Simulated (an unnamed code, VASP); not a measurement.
IrO: VASP beside the unnamed code

```xyz
2
Lattice="2.5211 0.0000 0.0000 0.0000 2.5211 0.0000 0.0000 0.0000 2.5211" Properties=species:S:1:pos:R:3 pbc="T T T"
Ir    0.0000    0.0000    0.0000
O     1.2606    1.2606    1.2606
```

The cell was built by a generator and needn't be a form met in nature.

Alike in both runs: task relaxation of cell and atoms; functional PBE; k mesh 8 × 8 × 8; occupations gaussian, width 0.1 eV; no spin polarisation.

|  | VASP | unnamed code |
| --- | --- | --- |
| version | VASP 6.6.1 | unnamed code |
| potentials or method | VASP PAW PBE potentials, release 64 (Ir, O) | scalar-relativistic, plane waves, PAW |
| plane-wave cutoff (eV) | 600 | 420 |
| valence electrons in the cell | 15 | 23 |

The unnamed code gave:

* gap on the k mesh at the Fermi level, each at its own relaxed structure (eV): none
* relaxed volume (Å³/atom): 11.10
* relaxed cell length with the largest relative difference (Å): 2.811
* energy change over the relaxation (meV/atom): -1259

Q: Which values does VASP return?

A: gap on the k mesh at the Fermi level, each at its own relaxed structure (eV): none; relaxed volume (Å³/atom): 11.12; relaxed cell length with the largest relative difference (Å): 2.812; energy change over the relaxation (meV/atom): -1284.

A gap of «none» marks a metal or a gap that the smearing closes. The two sets of potentials don't hold the same shells in valence.

Caveats: the volume moved by over 15 % (VASP); an odd number of electrons without spin polarisation forces a metal; a magnetic or distorted state may lie lower. Spin-orbit coupling is left out, which matters for the levels of Ir.

Time and hardware:

- unnamed code: 19 s of wall time on 1 thread of an Intel Xeon at 2.5 GHz (Skylake/Cascade Lake), started by `dft run input.yaml --threads 1 --pin off --max-ram 2560MiB --backend cpu --events-out ev --progress --plain --runs-dir out`.

Each time is that of a single run on a shared host, so it is rough. The unnamed code's time covers its whole relaxation, of 9 steps. The unnamed code was a development build.
